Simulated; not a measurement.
System: LuN (rock salt type), 2 atoms in the cell.

Level of theory: PBE, plane waves, PAW datasets (generated soft set 1) in a development build.

Cutoff 420 eV; k-mesh 8×8×8 Γ-centred; Fermi–Dirac smearing of 0.1 eV; no spin polarisation; no spin–orbit coupling.

```
Lu N
1.0
     0.00000    2.38000    2.38000
     2.38000    0.00000    2.38000
     2.38000    2.38000    0.00000
Lu N
1 1
Cartesian
  0.0000 0.0000 0.0000
  2.3800 2.3800 2.3800
```

(1) Is the cell under compression or tension, and by how much?

(2) Metal or insulator on this mesh?

## Answers

(1) The pressure is 0.19 GPa, so at these settings the cell is compressed and would expand.

(2) No gap opens on the mesh: the bands overlap.

The stress includes the program's correction for the finite plane-wave basis.

The k-mesh is modest, so these values aren't fully converged in k. The real crystal is a semiconductor; semilocal functionals such as PBE can close its gap, a known failure.
